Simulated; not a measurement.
LaBi, DFT, PBE, all-electron LAPW, Dirac equation with spin-orbit coupling, on 1 thread of Intel(R) Xeon(R) 6975P-C (Granite Rapids) (shared host).

Command: `dft run input.yaml --threads 1 --pin off --max-ram 2048MiB --backend cpu --events-out ev --progress --plain --runs-dir out`

```yaml
crystal:
  lattice:
    - [0.0, 3.3302766675, 3.3302766675]
    - [3.3302766675, 0.0, 3.3302766675]
    - [3.3302766675, 3.3302766675, 0.0]
  atoms:
    - { symbol: La, position: [0.0, 0.0, 0.0] }
    - { symbol: Bi, position: [0.5, 0.5, 0.5] }
kpoints:
  mp_grid: { grid: [11, 11, 11] }
scf:
  occupations: { method: fermi_dirac, width: 0.05 }
hamiltonian:
  xc: pbe
  pseudopotentials: { kind: all_electron, lapw: { basis_error: 0.0005 } }
output:
  forces: true
  stress: true
  eigenvalues: true
relax:
  f_tol: 0.005
  max_steps: 10
  cell: {}
magnetization:
  noncollinear: true
  spin_orbit: true
```

**Question.** How large is the problem that the program sets up?

**Answer.** 56 irreducible k-points, 411 plane waves at Γ, 80 bands.

**Question.** About how long does it take, and how much memory?

**Answer.** 4.8 min of wall time for 21 SCF iterations over 3 geometries, with a peak of 0.91 GiB. Times on shared machines scatter by tens of per cent.
